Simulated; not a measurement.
Theory: DFT PBE, scalar-relativistic, plane waves, PAW. All cells share a 420 eV cutoff and Γ-centred k meshes spaced at most about 0.3 Å⁻¹ (about 0.25 or finer for metals, 2π included). No spin polarisation.

All energies are static (0 K, no zero-point motion).

**Question.** Order these relaxed structures of Y3NbO2 by energy, lowest first, with the energy over the lowest of them.
A.

```cif
data_structure
_symmetry_space_group_name_H-M 'P6/mmm'
_symmetry_Int_Tables_number 191
_cell_length_a 6.5517
_cell_length_b 6.5517
_cell_length_c 2.9469
_cell_angle_alpha 90.000
_cell_angle_beta 90.000
_cell_angle_gamma 120.000
_cell_volume 109.55
loop_
_atom_site_label
_atom_site_type_symbol
_atom_site_symmetry_multiplicity
_atom_site_Wyckoff_symbol
_atom_site_fract_x
_atom_site_fract_y
_atom_site_fract_z
_atom_site_occupancy
Y1 Y 3 g 0.50000 0.00000 0.50000 1
Nb1 Nb 1 a 0.00000 0.00000 0.00000 1
O1 O 2 c 0.33333 0.66667 0.00000 1
```

B.

```cif
data_structure
_symmetry_space_group_name_H-M 'P4/mmm'
_symmetry_Int_Tables_number 123
_cell_length_a 3.0092
_cell_length_b 3.0092
_cell_length_c 11.1930
_cell_angle_alpha 90.000
_cell_angle_beta 90.000
_cell_angle_gamma 90.000
_cell_volume 101.35
loop_
_atom_site_label
_atom_site_type_symbol
_atom_site_symmetry_multiplicity
_atom_site_Wyckoff_symbol
_atom_site_fract_x
_atom_site_fract_y
_atom_site_fract_z
_atom_site_occupancy
Y1 Y 2 h 0.50000 0.50000 0.21962 1
Y2 Y 1 d 0.50000 0.50000 0.50000 1
Nb1 Nb 1 a 0.00000 0.00000 0.00000 1
O1 O 2 g 0.00000 0.00000 0.37775 1
```

C.

```cif
data_structure
_symmetry_space_group_name_H-M 'P-4m2'
_symmetry_Int_Tables_number 115
_cell_length_a 3.7950
_cell_length_b 3.7950
_cell_length_c 8.1428
_cell_angle_alpha 90.000
_cell_angle_beta 90.000
_cell_angle_gamma 90.000
_cell_volume 117.27
loop_
_atom_site_label
_atom_site_type_symbol
_atom_site_symmetry_multiplicity
_atom_site_Wyckoff_symbol
_atom_site_fract_x
_atom_site_fract_y
_atom_site_fract_z
_atom_site_occupancy
Y1 Y 1 b 0.50000 0.50000 0.00000 1
Y2 Y 2 g 0.00000 0.50000 0.34802 1
Nb1 Nb 1 a 0.00000 0.00000 0.00000 1
O1 O 2 g 0.00000 0.50000 0.81127 1
```

D.

```cif
data_structure
_symmetry_space_group_name_H-M 'P-3m1'
_symmetry_Int_Tables_number 164
_cell_length_a 3.9131
_cell_length_b 3.9131
_cell_length_c 9.2353
_cell_angle_alpha 90.000
_cell_angle_beta 90.000
_cell_angle_gamma 120.000
_cell_volume 122.47
loop_
_atom_site_label
_atom_site_type_symbol
_atom_site_symmetry_multiplicity
_atom_site_Wyckoff_symbol
_atom_site_fract_x
_atom_site_fract_y
_atom_site_fract_z
_atom_site_occupancy
Y1 Y 2 d 0.33333 0.66667 0.77885 1
Y2 Y 1 b 0.00000 0.00000 0.50000 1
Nb1 Nb 1 a 0.00000 0.00000 0.00000 1
O1 O 2 c 0.00000 0.00000 0.75538 1
```

**Answer.** D (0 meV/atom), A (86 meV/atom), B (241 meV/atom), C (738 meV/atom). Forms: D P-3m1; A P6/mmm; B P4/mmm; C P-4m2. Counting O atoms around Nb and Y (those within 1.25 times the shortest such distance or 1.15 times the sum of covalent radii, 1.27 where that leaves under three; a plus sign parts nearer from farther groups; the shortest distance is added where it exceeds 1.18 times the sum of covalent radii; a slash parts the counts of unlike sites): D has Y 2/3, Nb 2; A has Y 4, Nb 6 from 3.8 Å; B has Y 4/8, Nb 2+8 from 4.2 Å; C has Y 4, Nb 4. All come from invented guesses.

A magnetic state wasn't ruled out in cells without spin, among them P-3m1, P6/mmm, P4/mmm, P-4m2. Cells relaxed within their symmetry can be saddle points. Some structure types and database cells were kept out of the candidates from the start, so a known form may be missing.
